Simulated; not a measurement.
Theory: DFT PBE, scalar-relativistic, plane waves, PAW. Settings: cutoff 420 eV, Γ-centred meshes spaced at most about 0.3 Å⁻¹, and about 0.25 Å⁻¹ or finer for metals (2π included), Gaussian smearing. No spin polarisation.

Each guess is relaxed in cell and atoms at zero pressure, on a coarse mesh first where it starts far from rest and then on a converged one. The steps can't lower the symmetry of the start, but it can rise. Energies are static (0 K, no zero-point motion).

Two unrelaxed guesses for Hg₃P₂:

A.

```xyz
5
Lattice="4.2966 0.0000 0.0000 0.0000 4.2966 0.0000 0.0000 0.0000 6.5114" Properties=species:S:1:pos:R:3 pbc="T T T"
Hg    0.0000    0.0000    1.5929
Hg    0.0000    0.0000    4.9185
Hg    2.1483    2.1483    3.2557
P     2.1483    2.1483    1.1997
P     2.1483    2.1483    5.3117
```

B.

```xyz
5
Lattice="6.0189 0.0000 0.0000 -3.0094 5.2125 0.0000 0.0000 0.0000 4.6481" Properties=species:S:1:pos:R:3 pbc="T T T"
Hg    3.0094    0.0000    0.0000
Hg   -1.5047    2.6063    0.0000
Hg    1.5047    2.6063    0.0000
P     0.0000    3.4750    0.0000
P     3.0095    1.7375    0.0000
```

Question: Which guess leads to the lower structure, and by how much?

Answer: A ends lower, by 152 meV/atom. A: P4/mmm at 24.0 Å³/atom → P4/mmm at 27.4 Å³/atom; B: P6/mmm at 29.2 Å³/atom → P6/mmm at 68.1 Å³/atom. Counting P atoms around Hg (those within 1.25 times the shortest such distance or 1.15 times the sum of covalent radii; the shortest distance is added where it is long for a bond; a slash parts the counts of unlike sites), the end of A has Hg 2 from 3.5 Å/4 and the end of B has Hg 2. The end of A holds P–P pairs (shortest 2.21 Å); in the end of B the shortest P–P distance is 4.74 Å. End of A. Conventional cell: a = 3.864 Å, c = 9.179 Å. Hg on a site of symmetry 4mm has 4 P at 2.76 Å, 1 Hg at 3.01 Å, 4 P at 3.78 Å, 4 Hg at 3.86 Å and 4 Hg at 4.12 Å; around Hg on a site of symmetry 4/mmm lie 2 P at 3.48 Å, 4 Hg at 3.86 Å and 8 Hg at 4.12 Å (long contacts); P has 1 P at 2.21 Å, 4 Hg at 2.76 Å and 1 Hg at 3.48 Å. End of B. Conventional cell: a = 8.216 Å, c = 5.823 Å. Hg has 2 P at 2.37 Å; P is surrounded by 3 Hg at 2.37 Å.

Ends held by symmetry can be saddle points. Neither end is the lowest form computed: that has space group R-3m (No. 166) and lies 144 meV/atom below the better end. Even the lowest of the cells shown lies +0.22 eV/atom against the elements. Weakly bound directions are ill-defined at this level, which has no dispersion term (P4/mmm, P6/mmm), and this can change margins and order among such cells. These runs have no spin–orbit coupling, which can matter for Hg. Some structure types and database cells were kept out of the candidates from the start, so a known form may be missing.
